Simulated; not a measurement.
Free-standing sheet of LuSb, relaxed with PBE+D3(BJ):

```
CELL_PARAMETERS angstrom
4.12937 0.00000 0.00000
0.00000 4.12937 0.00000
0.00000 0.00000 28.00000
ATOMIC_POSITIONS crystal
Lu 0.00000 0.00000 0.49999
Sb 0.50000 0.50000 0.50001
```

All runs: unnamed code, plane waves and PAW. First level: PBE+D3(BJ), scalar-relativistic. Plane waves to 420 eV, a k mesh through Γ of 10×10×1 on the computed 2-atom cell and Gaussian smearing (0.10 eV); no spin polarisation. The sheet is isolated along c (Coulomb cut-off).

For this level, the band gap on the sampled k points is none (metal or semimetal) and the work function is 3.31 eV.

Question: What does PBE+D3(BJ) with spin-orbit coupling give at the same atoms (10×10×1 mesh, 420 eV)?

Answer: Band gap on the sampled k points 0.42 eV; least direct gap 0.42 eV (the gap is direct); ionisation potential from the Kohn-Sham band edge 3.58 eV; electron affinity from the Kohn-Sham band edge 3.16 eV.

The sheet is a generated trial structure of the square type, which may not exist. Gaps are read on the k points sampled, so a band crossing between them can be missed.

Spin-orbit coupling opens a gap where bands touched or crossed without it.

Wall-clock times with 2 atoms in the input: PBE+D3(BJ) single point, 64 s; PBE+D3(BJ) single point with spin-orbit coupling, 3.4 min. They ran on 2 threads of Arm Neoverse V2. Each time covers all that its run computed. The hosts were shared, so the times are rough. The program was a development build.
